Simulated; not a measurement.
# Zn (Pm-3m): a series of runs

Runs on Zn. Level: LDA. Tasks: relaxation of cell and atoms.

Everything below comes from runs of the program. Logs are shortened: lines on timing, memory, paths and dates and some standing lists are left out, and cuts for length are marked.

### Step 1. The structure

It takes space group Pm-3m (No. 221, cubic). The conventional cell has a = 3.771 Å, b = 3.771 Å, c = 3.771 Å, α = 90.00°, β = 90.00°, γ = 90.00°. Zn (site symmetry 4/mmm) has 8 Zn at 2.67 Å as nearest neighbours.

The cell was built by a generator and needn't be a form met in nature.

### Step 2. Relaxation of cell and atoms, LDA, target pressure 5 GPa, at which the enthalpy is minimised

input.yaml reads:

```yaml
crystal:
  lattice:
    - [3.77113, 0.0, 0.0]
    - [0.0, 3.77113, 0.0]
    - [0.0, 0.0, 3.77113]
  atoms:
    - { symbol: Zn, position: [0.0, 0.5, 0.5] }
    - { symbol: Zn, position: [0.5, 0.0, 0.5] }
    - { symbol: Zn, position: [0.5, 0.5, 0.0] }
hamiltonian:
  xc: lda
  pseudopotentials: { kind: paw }
kpoints:
  mp_grid: { grid: [7, 7, 7] }
scf:
  occupations: { method: fermi_dirac, width: 0.05 }
output:
  forces: true
  stress: true
  eigenvalues: true
  write_density: true
  write_potential: true
  elf: true
  volumetric_format: npy
relax:
  f_tol: 0.01
  max_steps: 40
  cell: { stress_tol: 0.05, p_target: 5.0 }
```

Potentials or basis: built-in PAW.

Command:

```bash
$ dft run input.yaml --threads 2 --pin off --max-ram 5632MiB --backend cpu --events-out ev --progress --plain --runs-dir out
```

Log:

```text
Warning: RAYON_NUM_THREADS=2 ignored (pool sized by the plan → 2); use --threads N
Engine: dft, x86_64-unknown-linux-gnu
Pseudopotentials: kind: paw
Pseudopotential: Zn, paw, valence charge 12, recommended cutoff 420 eV (normal), Zn.paw
Functional definition: SPW92
  exchange = slater_x
  correlation = pw_c
Crystal: 3 atoms, lattice volume = 53.631 Å³
Basis set: ecut = 420 eV, 1021 PW (Γ)
Bands: 22, of which v1, the nominal top of the filled ones, is band 18 counted from 1 (17 counted from 0)
Symmetry: 48 space group operations
Space group: Pm-3m (ITA 221), of the structure as read, at distance tolerance 3.8e-5 Å
k-points: 20 of 343
Non-local potential: Zn, projectors of the file, l = 0: 2, l = 1: 2, l = 2: 3, l = 3: 1
PAW form: soft (Blöchl's): semilocal exchange-correlation on the pseudo side does not see the compensation charge
PAW frozen core: Zn, regenerated for the run's functional, and the local potential with it (the file was generated under x = pbe(κ = 0.804, μ = 0.2195149727645171), c = pbe(β = 0.06672455060314922))
PAW one-centre angular grid: Zn, 590 points (default); XC on 64 Gauss nodes
Initial density: superposition of atomic densities (neutral atoms: chi_scale 0, normalization atom), corrected by the library's trained network
Initial wavefunctions: pseudopotential atomic-orbital guess
Functional: x = slater, c = lda
SCF iter   1: F=—  HF=-9738.054311 eV  |F-HF|=—  |Δ(HF+E_count)|=         —  Δρ=4.12e-3  dr2=3.72e-3  ethr=1.77e-3  ⟨swp⟩=5.8  Hψ=1890  notcnv=0
preconditioner: auto → LDOS  [metal: Δε(μ)=0.093 eV  Ē_g=10.454 eV  σ=0.050 eV  W_gap=0.43  n_scr=18 (ndim 8)  ℏωp=30.4 eV  f_vac=0.022  D(μ)=1.08/eV (n_scr^D=6)  β→1.0]
SCF iter   2: F=—  HF=-9738.058267 eV  |F-HF|=—  |Δ(HF+E_count)|=   3.96e-3  Δρ=4.82e-3  dr2=6.81e-3  ethr=1.03e-5  ⟨swp⟩=2.0  Hψ=1038  notcnv=0  defer=2
SCF iter   3: F=—  HF=-9738.054504 eV  |F-HF|=—  |Δ(HF+E_count)|=   3.76e-3  Δρ=1.85e-3  dr2=9.53e-4  ethr=1.03e-5  ⟨swp⟩=2.0  Hψ=876  notcnv=0  defer=2
SCF iter   4: F=—  HF=-9738.054114 eV  |F-HF|=—  |Δ(HF+E_count)|=   3.90e-4  Δρ=3.32e-4  dr2=3.04e-5  ethr=2.65e-6  ⟨swp⟩=2.0  Hψ=748  notcnv=0  defer=2
SCF iter   5: F=—  HF=-9738.054099 eV  |F-HF|=—  |Δ(HF+E_count)|=   1.44e-5  Δρ=2.72e-5  dr2=2.04e-7  ethr=8.45e-8  ⟨swp⟩=2.0  Hψ=753  notcnv=0  defer=2
SCF iter   6: F=-9738.054099 eV  HF=-9738.054099 eV  |F-HF|=1.21e-9  |Δ(HF+E_count)|=   6.33e-8  Δρ=2.10e-6  dr2=1.13e-9  ethr=2.78e-10  ⟨swp⟩=9.6  Hψ=3350  notcnv=0
SCF 1 converged in 6 iterations: F = -9738.054099 eV  dr2 = 1.13e-9
relax step   1: F+E_penalty+E_count = -9738.05409933 eV  Δ(F+E_penalty+E_count) = +0.000e0 eV  max|allowed force component| = 2.822e-29 eV/Å  Δτ_max = 0.0000 Å  P = -7.189 GPa  Ω = 53.631 Å³  (6 SCF iters, dr2 threshold 1.00e-7 eV, accepted)
Crystal: 3 atoms, lattice volume = 46.544 Å³
Basis set: ecut = 420 eV, 925 PW (Γ)
Initial density: handed on by an earlier stage of this run
Initial wavefunctions: those handed on with the density
iter 1 solved again at ethr=2.16e-4 eV; its pass at ethr=3.10e-3 eV (dr2=7.79e-2 eV) is discarded
SCF iter   1: F=—  HF=-9738.248174 eV  |F-HF|=—  |Δ(HF+E_count)|=         —  Δρ=1.62e-2  dr2=7.83e-2  ethr=2.16e-4  ⟨swp⟩=1.1  Hψ=2798  notcnv=0
preconditioner: auto → Resta (q_TF=auto, 2.614 Å⁻¹)  ε∞=9.7  [insulator: Δε(μ)=0.282 eV  Ē_g=11.051 eV  σ=0.050 eV  W_gap=0.67  n_scr=18 (ndim 8)  ℏωp=32.7 eV  f_vac=0.009  D(μ)=0.68/eV (n_scr^D=0)  ε∞_Penn≈9.7]
SCF iter   2: F=—  HF=-9738.227948 eV  |F-HF|=—  |Δ(HF+E_count)|=   2.02e-2  Δρ=2.65e-3  dr2=2.25e-3  ethr=2.16e-4  ⟨swp⟩=2.4  Hψ=885  notcnv=0
SCF iter   3: F=—  HF=-9738.222947 eV  |F-HF|=—  |Δ(HF+E_count)|=   5.00e-3  Δρ=3.31e-3  dr2=4.39e-3  ethr=6.25e-6  ⟨swp⟩=2.0  Hψ=1036  notcnv=0  defer=2
SCF iter   4: F=—  HF=-9738.221205 eV  |F-HF|=—  |Δ(HF+E_count)|=   1.74e-3  Δρ=8.94e-4  dr2=1.11e-4  ethr=6.25e-6  ⟨swp⟩=2.0  Hψ=769  notcnv=0  defer=2
SCF iter   5: F=—  HF=-9738.221420 eV  |F-HF|=—  |Δ(HF+E_count)|=   2.15e-4  Δρ=8.62e-5  dr2=3.18e-6  ethr=3.08e-7  ⟨swp⟩=2.0  Hψ=759  notcnv=0  defer=2
[... 20 lines left out ...]
SCF iter   1: F=—  HF=-9738.186705 eV  |F-HF|=—  |Δ(HF+E_count)|=         —  Δρ=2.64e-3  dr2=2.00e-3  ethr=5.90e-6  ⟨swp⟩=2.0  Hψ=2526  notcnv=0
preconditioner: auto → Resta (q_TF=auto, 2.633 Å⁻¹)  ε∞=9.4  [insulator: Δε(μ)=0.267 eV  Ē_g=11.544 eV  σ=0.050 eV  W_gap=0.66  n_scr=18 (ndim 8)  ℏωp=33.4 eV  f_vac=0.009  D(μ)=0.68/eV (n_scr^D=0)  ε∞_Penn≈9.4]
SCF iter   2: F=—  HF=-9738.186171 eV  |F-HF|=—  |Δ(HF+E_count)|=   5.34e-4  Δρ=4.54e-4  dr2=6.73e-5  ethr=5.55e-6  ⟨swp⟩=2.0  Hψ=759  notcnv=0
SCF iter   3: F=—  HF=-9738.186035 eV  |F-HF|=—  |Δ(HF+E_count)|=   1.36e-4  Δρ=5.51e-4  dr2=1.14e-4  ethr=1.87e-7  ⟨swp⟩=2.0  Hψ=797  notcnv=0
SCF iter   4: F=—  HF=-9738.185992 eV  |F-HF|=—  |Δ(HF+E_count)|=   4.29e-5  Δρ=1.56e-4  dr2=2.99e-6  ethr=1.87e-7  ⟨swp⟩=2.0  Hψ=726  notcnv=0
SCF iter   5: F=-9738.185999 eV  HF=-9738.185999 eV  |F-HF|=1.02e-7  |Δ(HF+E_count)|=   6.69e-6  Δρ=1.89e-5  dr2=1.50e-7  ethr=8.33e-10  ⟨swp⟩=8.3  Hψ=3762  notcnv=0
SCF 4 converged in 5 iterations: F = -9738.185999 eV  dr2 = 1.50e-7
relax step   4: F+E_penalty+E_count = -9738.18599863 eV  Δ(F+E_penalty+E_count) = -3.177e-2 eV  max|allowed force component| = 4.207e-30 eV/Å  Δτ_max = 0.0000 Å  P = +5.010 GPa  Ω = 44.568 Å³  energy of the carried Pulay correction = +2.160e-3 eV  (5 SCF iters, dr2 threshold 3.00e-7 eV, accepted)
Initial wavefunctions: pseudopotential atomic-orbital guess (no wavefunctions were taken with the density)
iter 1 solved again at ethr=4.08e-9 eV; its pass at ethr=3.10e-3 eV (dr2=1.47e-6 eV) is discarded
SCF iter   1: F=—  HF=-9738.184087 eV  |F-HF|=—  |Δ(HF+E_count)|=         —  Δρ=1.59e-4  dr2=2.64e-6  ethr=4.08e-9  ⟨swp⟩=4.2  Hψ=3467  notcnv=0
preconditioner: auto → Resta (q_TF=auto, 2.633 Å⁻¹)  ε∞=9.4  [insulator: Δε(μ)=0.265 eV  Ē_g=11.513 eV  σ=0.050 eV  W_gap=0.66  n_scr=18 (ndim 8)  ℏωp=33.4 eV  f_vac=0.009  D(μ)=0.68/eV (n_scr^D=0)  ε∞_Penn≈9.4]
SCF iter   2: F=—  HF=-9738.184085 eV  |F-HF|=—  |Δ(HF+E_count)|=   1.43e-6  Δρ=2.50e-4  dr2=1.27e-5  ethr=4.08e-9  ⟨swp⟩=3.0  Hψ=1006  notcnv=0
SCF iter   3: F=—  HF=-9738.184084 eV  |F-HF|=—  |Δ(HF+E_count)|=   1.02e-6  Δρ=4.50e-5  dr2=3.17e-7  ethr=4.08e-9  ⟨swp⟩=2.0  Hψ=799  notcnv=0
SCF iter   4: F=—  HF=-9738.184083 eV  |F-HF|=—  |Δ(HF+E_count)|=   1.15e-6  Δρ=9.38e-6  dr2=1.44e-8  ethr=8.82e-10  ⟨swp⟩=2.0  Hψ=798  notcnv=0
SCF iter   5: F=—  HF=-9738.184083 eV  |F-HF|=—  |Δ(HF+E_count)|=   9.34e-8  Δρ=1.87e-6  dr2=9.35e-10  ethr=3.99e-11  ⟨swp⟩=2.1  Hψ=803  notcnv=0
SCF iter   6: F=—  HF=-9738.184083 eV  |F-HF|=—  |Δ(HF+E_count)|=  4.98e-10  Δρ=4.68e-7  dr2=1.41e-10  ethr=2.60e-12  ⟨swp⟩=2.3  Hψ=795  notcnv=0
SCF iter   7: F=-9738.184083 eV  HF=-9738.184083 eV  |F-HF|=5.46e-12  |Δ(HF+E_count)|=    0.00e0  Δρ=1.12e-7  dr2=7.30e-12  ethr=1.00e-12  ⟨swp⟩=6.0  Hψ=2100  notcnv=0
SCF 5 converged in 7 iterations: F = -9738.184083 eV  dr2 = 7.30e-12
relax step   5: F+E_penalty+E_count = -9738.18408319 eV  Δ(F+E_penalty+E_count) = +1.915e-3 eV  max|allowed force component| = 3.254e-30 eV/Å  Δτ_max = 0.0000 Å  P = +5.015 GPa  Ω = 44.568 Å³  stress off target by 1.48e-2 GPa  SCF on the basis re-selected at this cell (its energy is not comparable with the rows above)  (7 SCF iters)
basis re-selected at this cell: Δ(F+E_penalty+E_count) = +1.915e-3 eV, ΔP = +0.005 GPa vs the last step (what re-selecting the basis moved, of the pressure what is left beyond the Pulay correction that the steps carried, after the strain that the cell walked since its last selection, with what the two solves' SCF thresholds leave and, on support functions, any second-order correction that the steps lacked; it is no measure of the basis error at this ecutwfc). The dense FFT grid was sized anew with the basis: this SCF ran on 24×24×24 points, the steps before it on 27×27×27, so part of this shift can come from that change (see relax.cell in the input reference). This SCF's stress stands 1.48e-2 GPa from its target on what of the cell is left free (relax.cell.stress_tol is 5.00e-2 GPa) and its largest allowed force component is 3.25e-30 eV/Å (relax.f_tol is 1.00e-2 eV/Å): within both
SCF converged after 7 iterations
Free energy (F): -9738.184083 eV
Harris-Foulkes:  -9738.184083 eV  (|F-HF|=5.46e-12)
Internal energy: -9738.178840 eV  (E = F + TS)
E sigma→0 (E₀):  -9738.181461 eV
Entropy (-TS):   -0.005243 eV (-1.748 meV/atom)
Fermi energy:    10.697475 eV
--- Per-component energies (eV) ---
  E_band       = 126.990945
  E_kinetic    = 398.477336
  E_local      = -4829.499268  (includes V_loc(G=0)·N_el)
  E_nonlocal   = 1835.820622
  E_hartree    = 2029.180426
  E_xc         = -411.331880
  E_vxc        = -166.263495  (∫ρ·V_xc dr)
  E_paw        = -5254.390727  (= ΣΔE_a)
  E_vpaw       = -1169.904055  (= ΣTr[D̂ρ^β])
  E_aug_tail   = -0.001157  (compensation charges beyond the density's cutoff)
  E_ewald      = -3511.105615
  E_core_change = 4.671424  (= ΣΔE_core)
  E_smearing   = -0.005243  (= −TS)
  E_closure    = 0.000000  (closes the sum)
  Σ components = -9738.184083   (vs F -9738.184083, Δ=0.00e0)
--- Forces (eV/Å), atoms counted from 1 ---
  atom   1  Zn    -0.00000000    -0.00000000     0.00000000
  atom   2  Zn    -0.00000000     0.00000000    -0.00000000
  atom   3  Zn     0.00000000    -0.00000000     0.00000000
  max |Σ_I F_I| component: 3.39e-30 eV/Å
--- Stress (GPa, compression-positive) ---
        5.014843      -0.000000       0.000000
       -0.000000       5.014843       0.000000
        0.000000       0.000000       5.014843
  P = ⅓ Tr σ = 5.0148 GPa (50.148 kbar)
--- Band table (eV; the first three rows and the last of 20) ---
  k-point 0: bands = ["-0.1651", "1.8583", "1.9976", "1.9976", "1.9976", "2.3081", "2.3081", "3.2828", "3.2828", "3.2828", "3.5338", "3.5338", "3.8381", "3.9207", "3.9207", "3.9207", "11.3529", "11.3529", "11.3529", "14.8265", "14.8265", "17.0556"]
  k-point 1: bands = ["0.0565", "1.9508", "2.0183", "2.0580", "2.0580", "2.3272", "2.3847", "3.2617", "3.2664", "3.2664", "3.4756", "3.5349", "3.7838", "3.7838", "3.7894", "3.9208", "9.5387", "11.7089", "11.7089", "14.9871", "16.0494", "18.2326"]
  k-point 2: bands = ["0.6475", "2.0675", "2.1654", "2.2360", "2.2360", "2.4603", "2.5851", "3.1908", "3.1908", "3.2114", "3.3335", "3.4873", "3.4873", "3.5305", "3.6593", "3.9209", "6.9999", "12.6674", "12.6674", "15.4890", "16.8455", "19.1547"]
  k-point 19: bands = ["1.8255", "1.9156", "1.9156", "2.2323", "2.6829", "2.6829", "2.7432", "3.1178", "3.2435", "3.2435", "3.4366", "3.4366", "3.7280", "3.7280", "3.8276", "6.5131", "8.7960", "9.4176", "9.4176", "11.3079", "11.3079", "12.2872"]
--- Relaxed structure (4 steps of the walk, 4 accepted, 1 SCFs on fresh bases) ---
  F+E_penalty+E_count = -9738.18408319 eV   max|allowed force component| = 3.254e-30 eV/Å   (the final SCF, on the basis selected at the relaxed cell)
  cell:  # Å, volume = 44.5684 Å³
    - [3.5454853545645912, 1.6691392851356043e-33, -1.2839532962581572e-34]
    - [-1.4123486258839729e-33, 3.5454853545645912, -6.419766481290786e-35]
    - [-1.2839532962581572e-34, 6.419766481290786e-35, 3.5454853545645912]
  atoms:
    - { symbol: Zn, position: [5.76527702571152e-33, 0.5, 0.5] }
    - { symbol: Zn, position: [0.5, -1.7250435195042314e-33, 0.5] }
    - { symbol: Zn, position: [0.5, 0.5, -3.6316705673773445e-34] }
```

It took 2.9 s on 2 threads of Intel Xeon 6975P-C (Granite Rapids), shared host; peak memory 0.35 GiB.

Results:

* Free energy: -9738.1841 eV
* Relaxed volume: 14.86 Å³/atom
* Relaxed cell: a = 3.545 Å, b = 3.545 Å, c = 3.545 Å, α = 90.00°, β = 90.00°, γ = 90.00°
* Space group after relaxing (to 0.05 Å): Pm-3m (No. 221)
* Energy change on relaxing (the enthalpy is what falls): -43.3 meV/atom
* Ionic steps: 5
* Pressure after relaxing: 5.0 GPa
* Band gap on the k mesh: none (metal or under the smearing width)

Step by step:
```tsv
step	energy change (eV)	largest force (eV/Å)	volume (Å³)
1	0.0000	0.0000	53.63
2	-0.1673	0.0000	46.54
3	-0.1001	0.0000	43.72
4	-0.1319	0.0000	44.57
5	-0.1300	0.0000	44.57
```

Final structure:
```xyz
3
Lattice="3.5455 0.0000 0.0000 0.0000 3.5455 0.0000 0.0000 0.0000 3.5455" Properties=species:S:1:pos:R:3 pbc="T T T"
Zn    0.0000    1.7727    1.7727
Zn    1.7727    0.0000    1.7727
Zn    1.7727    1.7727    0.0000
```

Levels at points of the mesh, in eV from the Fermi level:
| k point | band 14 | band 15 | band 16 | band 17 | band 18 | band 19 | band 20 | band 21 | band 22 |
| --- | --- | --- | --- | --- | --- | --- | --- | --- | --- |
| (0.00, 0.00, 0.00) | -6.78 | -6.78 | -6.78 | 0.66 | 0.66 | 0.66 | 4.13 | 4.13 | 6.36 |

Caveat: the volume moved by over 15 %; the plane-wave basis is chosen anew once the cell has moved, so the energies of steps on either side of that aren't comparable; the PAW data sets come from PBE, with cores solved anew for the run's functional, which leaves a small shift of forces and pressure.

### Step 3. Relaxation of cell and atoms, LDA, target pressure 10 GPa, at which the enthalpy is minimised

input.yaml: that of step 2 with these lines changed.

```diff
@@ -20,6 +20,2 @@
   eigenvalues: true
-  write_density: true
-  write_potential: true
-  elf: true
-  volumetric_format: npy
 relax:
@@ -27,2 +23,2 @@
   max_steps: 40
-  cell: { stress_tol: 0.05, p_target: 5.0 }
+  cell: { stress_tol: 0.05, p_target: 10.0 }
```

Potentials or basis: built-in PAW.

Command:

```bash
$ dft run input.yaml --threads 2 --pin off --max-ram 5632MiB --backend cpu --events-out ev --progress --plain --runs-dir out
```

Log:

```text
Warning: RAYON_NUM_THREADS=2 ignored (pool sized by the plan → 2); use --threads N
Engine: dft, x86_64-unknown-linux-gnu
Pseudopotentials: kind: paw
Pseudopotential: Zn, paw, valence charge 12, recommended cutoff 420 eV (normal), Zn.paw
Functional definition: SPW92
  exchange = slater_x
  correlation = pw_c
Crystal: 3 atoms, lattice volume = 53.631 Å³
Basis set: ecut = 420 eV, 1021 PW (Γ)
Bands: 22, of which v1, the nominal top of the filled ones, is band 18 counted from 1 (17 counted from 0)
Symmetry: 48 space group operations
[... 110 lines left out ...]
        9.999388       0.000000       0.000000
        0.000000       9.999388       0.000000
        0.000000       0.000000       9.999388
  P = ⅓ Tr σ = 9.9994 GPa (99.994 kbar)
--- Band table (eV; the first three rows and the last of 20) ---
  k-point 0: bands = ["0.1538", "2.2920", "2.4711", "2.4711", "2.4711", "2.8030", "2.8030", "3.8623", "3.8623", "3.8623", "4.1300", "4.1300", "4.4627", "4.5471", "4.5471", "4.5471", "11.9900", "11.9900", "11.9900", "15.7694", "15.7694", "17.8408"]
  k-point 1: bands = ["0.3835", "2.3901", "2.4935", "2.5357", "2.5357", "2.8227", "2.8857", "3.8393", "3.8440", "3.8440", "4.0667", "4.1312", "4.3973", "4.3973", "4.4099", "4.5472", "10.1639", "12.3650", "12.3650", "15.9290", "16.9469", "19.0822"]
  k-point 2: bands = ["0.9981", "2.5468", "2.6263", "2.7260", "2.7260", "2.9496", "3.1020", "3.7588", "3.7588", "3.7844", "3.9108", "4.0770", "4.0770", "4.1265", "4.2689", "4.5474", "7.5653", "13.3696", "13.3696", "16.4279", "17.7010", "20.0689"]
  k-point 19: bands = ["2.2804", "2.3777", "2.3777", "2.7127", "3.2145", "3.2145", "3.2797", "3.6741", "3.8141", "3.8141", "4.0285", "4.0285", "4.3390", "4.3390", "4.4487", "7.0264", "9.3651", "10.0408", "10.0408", "12.0907", "12.0907", "13.0887"]
--- Relaxed structure (5 steps of the walk, 5 accepted, 1 SCFs on fresh bases) ---
  F+E_penalty+E_count = -9738.09616777 eV   max|allowed force component| = 8.436e-30 eV/Å   (the final SCF, on the basis selected at the relaxed cell)
  cell:  # Å, volume = 42.6658 Å³
    - [3.494296992879364, -7.382731453484404e-34, 1.5567933717130158e-33]
    - [-2.2790171008582292e-33, 3.494296992879364, -1.2839532962581572e-34]
    - [-1.2679038800549302e-33, -1.2839532962581572e-34, 3.494296992879364]
  atoms:
    - { symbol: Zn, position: [2.2243982225187823e-33, 0.5, 0.5] }
    - { symbol: Zn, position: [0.5, 6.355423492908707e-34, 0.5] }
    - { symbol: Zn, position: [0.5, 0.5, 2.723752925532909e-34] }
```

It took 3.4 s on 2 threads of Intel Xeon 6975P-C (Granite Rapids), shared host; peak memory 0.35 GiB.

What came out:

* Free energy: -9738.0962 eV
* Relaxed volume: 14.22 Å³/atom
* Relaxed cell: a = 3.494 Å, b = 3.494 Å, c = 3.494 Å, α = 90.00°, β = 90.00°, γ = 90.00°
* Space group after relaxing (to 0.05 Å): Pm-3m (No. 221)
* Energy change on relaxing (the enthalpy is what falls): -14.0 meV/atom
* Ionic steps: 6
* Pressure after relaxing: 10.0 GPa
* Band gap on the k mesh: none (metal or under the smearing width)

Step by step:
```tsv
step	energy change (eV)	largest force (eV/Å)	volume (Å³)
1	0.0000	0.0000	53.63
2	-0.1642	0.0000	46.16
3	0.1005	0.0000	40.86
4	-0.0604	0.0000	42.93
5	-0.0446	0.0000	42.67
6	-0.0421	0.0000	42.67
```

Final structure:
```cif
data_structure
_symmetry_space_group_name_H-M 'P 1'
_symmetry_Int_Tables_number 1
_cell_length_a 3.4943
_cell_length_b 3.4943
_cell_length_c 3.4943
_cell_angle_alpha 90.000
_cell_angle_beta 90.000
_cell_angle_gamma 90.000
_cell_volume 42.67
loop_
_atom_site_label
_atom_site_type_symbol
_atom_site_fract_x
_atom_site_fract_y
_atom_site_fract_z
_atom_site_occupancy
Zn1 Zn 0.00000 0.50000 0.50000 1
Zn2 Zn 0.50000 0.00000 0.50000 1
Zn3 Zn 0.50000 0.50000 0.00000 1
```

Caveat: the volume moved by over 15 %; the plane-wave basis is chosen anew once the cell has moved, so the energies of steps on either side of that aren't comparable; the PAW data sets come from PBE, with cores solved anew for the run's functional, which leaves a small shift of forces and pressure.

(Part 1 of 2 ends here.)
